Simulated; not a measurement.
The elements of this relaxed trial crystal are hidden behind letters.

```
lattice vectors (Å)
   5.2558    0.0000    0.0000
  -2.6279    4.5516    0.0000
   0.0000    0.0000    4.5852
fractional positions
X 0.3333 0.6667 0.7500
X 0.6667 0.3333 0.2500
Z 0.0000 0.0000 0.0000
Z 0.0000 0.0000 0.5000
Q 0.8481 0.6963 0.7500
Q 0.3037 0.1519 0.7500
Q 0.8481 0.1519 0.7500
Q 0.1519 0.3037 0.2500
Q 0.6963 0.8481 0.2500
Q 0.1519 0.8481 0.2500
```

These are results of DFT PBE, scalar-relativistic, plane waves, PAW, not measurements. Plane waves to 420 eV, a 6×6×6 mesh through Γ for the 10-atom cell and 0.02 eV Gaussian smearing; no spin polarisation.

```
Space group                               : P6_3/mmc (No. 194)
Conventional cell                         : a = 5.256 Å, c = 4.585 Å
Volume per atom                           : 10.97 Å³
Density                                   : 3.52 g/cm³
Formation energy                          : −2.679 eV/atom
Gap on the 6×6×6 mesh of the 10-atom cell : 4.83 eV
```

Energies are uncorrected and count from the elements' standard states at the same level.

Problem. X is an s-block element of period 4, Z is a p-block element of period 3 and Q is a p-block element of period 2. Which elements are they?

Solution. X = Ca, Z = Si, Q = O, so the formula is CaSiO3, here in the hexagonal perovskite (2H) type. Density times volume gives a mean mass of 3.52 × 10.97/1.6605 = 23.3 u per atom, and this set has 23.2 u. Among the elements that the hints allow, noble gases aside, only these give it. Around Ca lie 6 O at 2.63 Å and 6 O at 2.83 Å; Si is surrounded by 6 O at 1.80 Å and 2 Si at 2.29 Å; around O lie 2 Si at 1.80 Å, 2 O at 2.39 Å, 2 Ca at 2.63 Å, 4 O at 2.68 Å and 2 Ca at 2.83 Å.

Kohn–Sham gaps at this level usually fall short of measured ones. Symmetry constrained the relaxation, so the result can be a saddle point.

Wall time of the runs with 10 atoms in the input, where recorded: PBE single point, 3.3 s; PBE cell relaxation (2 runs), 14 to 23 s each. They ran on one thread of Intel Xeon 6975P-C (Granite Rapids). Launch command: `dft run input.yaml --threads 1 --pin off --max-ram 2560MiB --backend cpu --events-out ev --progress --plain --runs-dir out`. This isn't a like-for-like benchmark. The hosts were shared, so the times are rough. The program was a development build.
